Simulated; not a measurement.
Theory: DFT PBE, scalar-relativistic, plane waves, PAW. Cutoff 420 eV, Γ-centred meshes of about 0.25 Å⁻¹ or finer for metals and 0.3 Å⁻¹ for insulators (2π included), Gaussian smearing. No spin polarisation.

These are static total energies at zero pressure.

Compare these two cells of HfTa₂N₄, each relaxed at this level.

A. Space group P-3m1 (No. 164), trigonal, a = 3.413 Å, c = 8.996 Å. Hf is surrounded by 6 N at 2.24 Å, 6 Hf at 3.41 Å and 6 Ta at 3.60 Å; Ta has 4 N at 1.94–2.02 Å, 1 N at 2.52 Å, 9 Ta at 3.41–3.57 Å and 3 Hf at 3.60 Å; N on its first site is surrounded by 1 Ta at 1.94 Å and 3 Hf at 2.24 Å; N on its second site is surrounded by 3 Ta at 2.02 Å and 1 Ta at 2.52 Å.

B. Space group Fd-3m (No. 227), cubic, a = 8.892 Å. Around Hf lie 4 N at 2.06 Å and 12 Ta at 3.69 Å; around Ta lie 6 N at 2.15 Å, 6 Ta at 3.14 Å and 6 Hf at 3.69 Å; N has 1 Hf at 2.06 Å and 3 Ta at 2.15 Å.

**Question.** Which form is favoured at zero pressure, and by what margin per atom?

**Answer.** They are level within the accuracy (3 meV/atom apart, with B the lower in these runs). A has space group P-3m1 (No. 164), 13.0 Å³/atom and no gap on its mesh; B has the spinel type, space group Fd-3m (No. 227), 12.6 Å³/atom and no gap. Counting N atoms around Hf and Ta (those within 1.25 times the shortest such distance or 1.15 times the sum of covalent radii; a plus sign parts nearer from farther groups), A has Hf 6, Ta 4+1 and B has Hf 4, Ta 6. Both come from trial cells of a structure search.

The k mesh leaves some 4 meV/atom of noise in the energy of each metallic cell. These runs have no spin–orbit coupling, which can matter for Hf and Ta. Trial moments fell under 0.15 μB along the way in P-3m1 and Fd-3m; another start might hold them. With atoms moved at random, A and B came back.

Wall-clock times, where recorded: PBE single point (4 runs, 7 to 14 atoms), 13 to 39 s each on one thread; PBE cell relaxation (2 runs, 7 to 14 atoms), 77 s to 3.8 min each on one thread; PBE phonon run, 5 min on 3 threads. They ran on Arm Neoverse V1. Launch command of the longest: `dft run input.yaml --threads 3 --pin off --max-ram 7680MiB --backend cpu --events-out ev --progress --plain --runs-dir out`. This isn't a like-for-like benchmark. The hosts were shared with other jobs. The program was a development build.
